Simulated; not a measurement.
**A trial form of ScTiSe3**

Computed with DFT PBE, scalar-relativistic, plane waves, PAW. Cutoff 420 eV, Gaussian smearing, Γ-centred meshes. Cell and atoms relax first on a coarse mesh, the cell is then made exact in the group found at 0.06 to 0.08 Å, and last on a converged mesh; the steps can't lower the symmetry of their start. Collinear spin, starting moments Ti 1.0 μB.

A trial structure of ScTiSe3 was built thus: species swapped into a database cell of SmSiPt3 (P4mm, No. 99), with Ti on the Sm sites, Sc on the Si sites and Se on the Pt sites. Its size is a rough estimate.

```cif
data_structure
_symmetry_space_group_name_H-M 'P4mm'
_symmetry_Int_Tables_number 99
_cell_length_a 4.4251
_cell_length_b 4.4251
_cell_length_c 5.9447
_cell_angle_alpha 90.000
_cell_angle_beta 90.000
_cell_angle_gamma 90.000
_cell_volume 116.40
loop_
_atom_site_label
_atom_site_type_symbol
_atom_site_symmetry_multiplicity
_atom_site_Wyckoff_symbol
_atom_site_fract_x
_atom_site_fract_y
_atom_site_fract_z
_atom_site_occupancy
Sc1 Sc 1 a 0.00000 0.00000 0.96596 1
Ti1 Ti 1 b 0.50000 0.50000 0.70145 1
Se1 Se 2 c 0.50000 0.00000 0.19571 1
Se2 Se 1 a 0.00000 0.00000 0.54937 1
```

The zero of energy is the elements' standard structures at the same level; no fitted shifts are applied.

Q: Which structure results?

A: The symmetry stays P4mm (No. 99). The volume per atom grows by 18.8 %, from 23.3 to 27.7 Å³. The shortest distance goes from 2.48 Å (Sc–Se) to 2.51 Å (Sc–Se). The end is written in a standard setting, so origin, axes and order of atoms can differ from the start's. Conventional cell: a = 4.597 Å, c = 6.545 Å. Sc is surrounded by 5 Se at 2.51–2.64 Å; around Ti lie 4 Se at 2.64 Å; around Se on a site of symmetry 2mm lie 2 Sc at 2.64 Å and 2 Ti at 2.64 Å; around Se on a site of symmetry 4mm lies 1 Sc at 2.51 Å.

```xyz
5
Lattice="4.5973 0.0000 0.0000 0.0000 4.5973 0.0000 0.0000 0.0000 6.5449" Properties=species:S:1:pos:R:3 pbc="T T T"
Sc    0.0000    0.0000    0.2649
Ti    2.2986    2.2986    2.8535
Se    2.2986    0.0000    1.5560
Se    0.0000    2.2986    1.5560
Se    0.0000    0.0000    4.2951
```

Q: How does it come out in energy, and is it a metal?

A: The formation energy is −0.86 eV/atom, the gap on the 8×8×6 mesh of the 5-atom cell is 0 eV (a metal) and the net moment per atom is 0.20 μB. The moment by site is Ti 0.9 μB.

The last run used collinear spin and Gaussian smearing of 0.10 eV. Weakly bound directions are ill-defined at this level, which has no dispersion term. The reference form of Se is held partly by dispersion forces, which this level lacks. The magnetic state reached may not be the lowest. Symmetry constrained the relaxation, so the result can be a saddle point. Another cell of the same search, in P4mm, lies 113 meV/atom lower, so this cell isn't the stable form at this level. Site moments count only spheres around the atoms; the net moment includes the space between them.

Cost: 3 of the runs behind this (PBE cell relaxation; inputs of 5 atoms) took 2.7 to 10 min of wall time each, on one thread of Arm Neoverse V2. Launch command: `dft run input.yaml --threads 1 --pin off --max-ram 2560MiB --backend cpu --events-out ev --progress --plain --runs-dir out`. The hosts were shared, and the program was a development build.
